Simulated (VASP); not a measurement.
Input of a VASP 6.6.1 run:

Contents of INCAR:

```
PREC = Accurate
ENCUT = 520
EDIFF = 1E-6
ISMEAR = -1
SIGMA = 0.02
LREAL = F
LASPH = T
NELM = 100
ALGO = Fast
ISIF = 2
LWAVE = F
LCHARG = T
GGA = PE
LELF = T
LVHAR = T
NBANDS = 48
```

Contents of KPOINTS:

```
regular mesh
0
Gamma
  6 6 4
```

File POSCAR:

```
LuBi
1.0
    5.2561668703      0.0000000000      0.0000000000
   -2.6280834351      4.5519740362      0.0000000000
    0.0000000000      0.0000000000      6.1397761148
Lu Bi
2 2
Direct
    0.3333333333      0.6666666667      0.2500000000
    0.6666666667      0.3333333333      0.7500000000
    0.6666666667      0.3333333333      0.2500000000
    0.3333333333      0.6666666667      0.7500000000
```

Potentials or basis: VASP PAW PBE potentials, release 64 (Lu, Bi_d).

Command:

```console
$ cat potpaw_PBE.64/Lu/POTCAR potpaw_PBE.64/Bi_d/POTCAR > POTCAR
$ mpirun -np 1 vasp_std > vasp.out
```

(1) What does it give for the pressure?

(2) What does it give for the band gap on the k mesh?

Answers

(1) 1.0 GPa.

(2) none (metal or under the smearing width).

Caveat: spin-orbit coupling is left out, which moves the levels of the heavy elements.

The PBE single point behind this (4 atoms in its input) took 8.1 min of wall time on one MPI rank of Intel Xeon Platinum 8488C (Sapphire Rapids). The host was shared, so the time is rough.
